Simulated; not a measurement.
**Two states of LiVCrO₄**

```
CELL_PARAMETERS angstrom
2.90508 4.40590 0.00000
2.90508 -4.40590 0.00000
0.00000 0.00000 -6.41385
ATOMIC_POSITIONS crystal
Li 0.66370 0.33630 0.75000
Li 0.33630 0.66370 0.25000
Cr 0.00000 0.00000 0.00000
Cr 0.00000 0.00000 0.50000
V 0.35663 0.64337 0.75000
V 0.64337 0.35663 0.25000
O 0.72025 0.76075 0.75000
O 0.27975 0.23925 0.25000
O 0.76075 0.72025 0.25000
O 0.23925 0.27975 0.75000
O 0.24600 0.75400 0.96772
O 0.75400 0.24600 0.46772
O 0.75400 0.24600 0.03228
O 0.24600 0.75400 0.53228
```

Method: PBE, with U = 5.47 eV and J = 0.66 eV on Cr d, U = 2.39 eV and J = 0.78 eV on V d (all-electron-ortho-atomic projectors); PAW, plane waves to 420 eV, 4×4×3 Γ-centred mesh, fermi-dirac occupations (width 0.1 eV), atoms fixed.

State A: Cr3 up, Cr4 down (collinear spin). State B: Cr3 up, Cr4 up (collinear spin).

Q: Compare the two self-consistent states.

A: State A is lower by 1.7 meV an atom at zero smearing.

```tsv
state	free energy (meV/atom)	largest moment in a small sphere (μB)	net moment (μB/cell)	gap on mesh (eV)	pressure (GPa)	largest force (eV/Å)
A	0.0	3.23	0.00	1.33	-1.0	0.72
B	1.7	3.24	8.00	1.08	-0.9	0.73
```

Origin: a known structure type with other elements, at an estimated volume, so it need not be a known compound. Caveats: an odd or shifted mesh can miss the band edges, so this level's true gap may be smaller.

Of two timed runs behind this (inputs of 14 atoms), the shorter needed 15 s of wall time and the longer 52 s, on 2 threads of Intel Xeon Platinum 8488C (Sapphire Rapids). Launch command: `dft run input.yaml --threads 2 --pin off --max-ram 5120MiB --backend cpu --events-out ev --progress --plain --runs-dir out`. The hosts were shared, and the program was a development build.
